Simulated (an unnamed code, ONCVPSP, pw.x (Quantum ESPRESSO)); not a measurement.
**From atom to crystal: ONCV potential for titanium**

titanium (Ti), optimised norm-conserving Vanderbilt (ONCV), made with ONCVPSP 4.0.1.1 (patched build) (PBE, scalar-relativistic). Core [Ne], reference 3s2 3p6 3d2 4s2. Waves: 3s+4s: rc 1.95 bohr, ncon 4, nbas 7, qcut 6.2 1/bohr, 2 projectors; 3p: rc 1.75 bohr, ncon 3, nbas 7, qcut 8.6 1/bohr, local; 3d: rc 2.55 bohr, ncon 4, nbas 8, qcut 6.4 1/bohr, 2 projectors, debl 3.8 Ha. Local part: the p channel. Core correction: none.

Crystal test: fcc Ti in pw.x 7.5, no spin, 14³ k-points, Fermi–Dirac smearing 0.01 Ry, cutoffs 60/240 Ry. The reference is all-electron LAPW (unnamed code) with the same functional, mesh and smearing; V0 and B0 come from Birch–Murnaghan fits to the pressures at five volumes. Errors are pseudo minus all-electron; Δ is the rms difference of the E(V) curves that follow from these fits, minima aligned, over ±6 % about the mean V0. Mesh and smearing are coarse, so the numbers serve the comparison and aren't converged zero-temperature values; the lattice is a test structure that the element need not adopt.

All-electron: a0 = 4.119 Å (V0 = 17.47 Å³/atom), B0 = 106.1 GPa.

How far does the potential miss the all-electron equation of state?

mean pressure error (GPa): +1.23; a0 (Å): 4.135; a0 error (%): +0.39; B0 error (%): -1.0; Δ (meV/atom): 4.7.

```json
{"V (Å³/atom)": "16.608", "P all-electron (GPa)": "5.83", "P pseudo (GPa)": "7.21"}
{"V (Å³/atom)": "17.045", "P all-electron (GPa)": "2.70", "P pseudo (GPa)": "4.01"}
{"V (Å³/atom)": "17.482", "P all-electron (GPa)": "-0.10", "P pseudo (GPa)": "1.14"}
{"V (Å³/atom)": "17.919", "P all-electron (GPa)": "-2.60", "P pseudo (GPa)": "-1.44"}
{"V (Å³/atom)": "18.356", "P all-electron (GPa)": "-4.83", "P pseudo (GPa)": "-3.75"}
```

At the middle volume, how do free energy and pressure move when the wave cutoff is lowered (ecutrho kept at four times it)?

```csv
cutoff (Ry),shift of F (meV/atom),shift of P (GPa)
27,+3525.2,-126.48
36,+476.6,-24.33
48,+21.9,-1.79
```

The run at the middle volume (104 k-points, 9 iterations) took about 32 s on one core of a shared host (Neoverse-N1, 64 threads, 124 GiB, load 42).
